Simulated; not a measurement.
**Zr-91 NMR of the central transition in ZrO2 under strain**

Cell: a structure deposited in the COD, relaxed with PBE at fixed cell and then changed (z compressed by 3 %, ions relaxed).

```cif
data_structure
_symmetry_space_group_name_H-M 'P 1'
_symmetry_Int_Tables_number 1
_cell_length_a 3.5456
_cell_length_b 3.5456
_cell_length_c 3.5992
_cell_angle_alpha 59.499
_cell_angle_beta 59.499
_cell_angle_gamma 61.002
_cell_volume 31.98
loop_
_atom_site_label
_atom_site_type_symbol
_atom_site_fract_x
_atom_site_fract_y
_atom_site_fract_z
_atom_site_occupancy
Zr1 Zr 0.00000 0.00000 0.00000 1
O2 O 0.25000 0.25000 0.25000 1
O3 O 0.75000 0.75000 0.75000 1
```

Sites (sets of like atoms) are named by element and the number of their first atom in this list.

Method: Kohn–Sham DFT, PBE, plane waves and PAW, scalar-relativistic, 420 eV cutoff, Γ-centred 10×10×10 k-points, Fermi–Dirac smearing 0.02 eV.

Zr-91 has I = 5/2 and Q = -176.0 mb (Pyykkö 2018); at 23.5 T its Larmor frequency is ν₀ = 93.4 MHz. Only the quadrupole interaction is simulated: positions count from each site's isotropic chemical shift, and J coupling is left out, as are shift anisotropy and dipolar coupling, which fast spinning averages.

Q: Simulate the second-order pattern (fast magic-angle spinning, Gaussian broadening 0.4 kHz) of site Zr (8 O at 2.18 Å).

A: The calculation gives C_Q = -6.71 MHz and η = 0.00, so ν_Q = 1.01 MHz and the centre of gravity lies at -30.9 ppm (-2.89 kHz).

```
offset (kHz)  height
      -7.512       0
      -7.290       2
      -7.069       5
      -6.848       6
      -6.627       6
      -6.406       6
      -6.184       6
      -5.963       7
      -5.742       7
      -5.521       7
      -5.300       7
      -5.079       8
      -4.857      14
      -4.636      46
      -4.415      81
      -4.194      72
      -3.973      56
      -3.751      49
      -3.530      45
      -3.309      44
      -3.088      43
      -2.867      43
      -2.645      43
      -2.424      45
      -2.203      47
      -1.982      51
      -1.761      57
      -1.539      69
      -1.318      94
      -1.097     100
      -0.876      44
      -0.655       5
```

An axis of threefold or higher order runs through Zr, so V_zz lies along it and η is zero.

Without spin–orbit coupling (the program notes it for Zr) the gradients can shift by some per cent, and by up to a factor of two, as the program warns. At this changed cell the PBE pressure is 12 GPa.

The run behind this (3 atoms in its input) took 3.8 s of wall time on one thread of Intel Xeon Platinum 8488C (Sapphire Rapids), with a peak memory of 0.46 GiB. Launch command: `dft run input.yaml --threads 1 --pin off --max-ram 3072MiB --backend cpu --events-out ev --progress --plain --runs-dir out`. The host was shared, and the program was a development build.
